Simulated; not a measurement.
B4SbAs3, ordered on the zincblende lattice (I-42m) with 8 atoms a cell was put through the program (plane waves). Cell and atoms come from a relaxation with r2SCAN.

Structure:
```xyz
8
Lattice="-2.4518 2.4518 4.8960 2.4518 -2.4518 4.8960 2.4518 2.4518 -4.8960" Properties=species:S:1:pos:R:3 pbc="T T T"
As    2.4518    0.0000    2.4480
B    -1.1559    1.1559    6.1664
As    0.0000    0.0000    4.8960
B     1.2959    1.2959   -1.2704
As    0.0000    2.4518    2.4480
B     1.1559   -1.1559    6.1664
Sb    0.0000    0.0000    0.0000
B     1.1559    1.1559    3.6255
```

Output, abridged:
```
Pseudopotential: As, paw, valence charge 15, recommended cutoff 500 eV
Pseudopotential: B, paw, valence charge 3, recommended cutoff 500 eV
Pseudopotential: Sb, paw, valence charge 15, recommended cutoff 500 eV
Crystal: 8 atoms, lattice volume = 117.730 Å³
Basis set: ecut = 500 eV, 2953 PW (Γ)
Bands: 44, of which v1, the nominal top of the filled ones, is band 36 counted from 1 (35 counted from 0)
Symmetry: 8 space group operations
k-points: 112 of 216 (irreducible under 1 space group operation, time reversal used)
SCF 1 converged in 10 iterations: F = -21718.775509 eV  dr2 = 8.39e-12
SCF 1 converged in 5 iterations: F = -21718.592757 eV  dr2 = 8.91e-9
Free energy (F): -21718.775509 eV
Fermi energy:    10.895406 eV
--- Dielectric response (ions clamped): 3 representative field directions + reference, inside a basis on a mesh of 216 k-points ---
  ε∞ (high-frequency dielectric tensor):
        9.868871     0.000000     0.000000
        0.000000     9.868871     0.000000
        0.000000     0.000000     9.886042
  Born effective charges Z* (e; rows j = field, columns β = displacement):
    site 0:
         0.42442    0.19773    0.00000
        -0.19773    0.42442    0.00000
         0.00000    0.00000    0.53552
    site 1:
        -0.58058    0.06817   -0.03346
         0.06817   -0.58058    0.03346
        -0.01554    0.01554   -0.59444
    site 2:
         0.46327    0.00000    0.00000
         0.00000    0.46327    0.00000
         0.00000    0.00000    0.28053
    site 3:
        -0.58058   -0.06817    0.03346
        -0.06817   -0.58058    0.03346
         0.01554    0.01554   -0.59444
    site 4:
         0.42442   -0.19773    0.00000
         0.19773    0.42442    0.00000
         0.00000    0.00000    0.53552
    site 5:
        -0.58058    0.06817    0.03346
         0.06817   -0.58058   -0.03346
         0.01554   -0.01554   -0.59444
    site 6:
         1.01019    0.00000    0.00000
         0.00000    1.01019    0.00000
         0.00000    0.00000    1.02620
    site 7:
        -0.58058   -0.06817   -0.03346
        -0.06817   -0.58058   -0.03346
        -0.01554   -0.01554   -0.59444
  ε∞ is read to err by 5.4e-2, Z* by 2.2e-2 e
```

Question: Write the input file that gave this output.

Answer:
```yaml
crystal:
  # lattice and atoms as above
kpoints:
  mp_grid: { grid: [6, 6, 6] }
hamiltonian:
  xc: r2scan
scf:
  occupations: { method: fixed }
dielectric: {}
```
The cutoff of 500 eV is the one that these potentials recommend for a meta-GGA. A response with clamped ions alone is the dielectric block. Close relatives of this functional can't be ruled out from these lines alone. Not every key shows in the log; this is the file that was used, less any keys that only write grids.

Command: `dft run input.yaml --threads 4 --pin off --max-ram 6451MiB --backend cpu --events-out ev --progress --plain --runs-dir out`. It took 120 s on 4 threads of AMD EPYC 9R45 96-Core Processor (Zen 5), with other jobs on the host; peak host memory 4.2 GiB.

The structure was generated, not taken from experiment, and needn't be the ground state; spin polarisation is off.
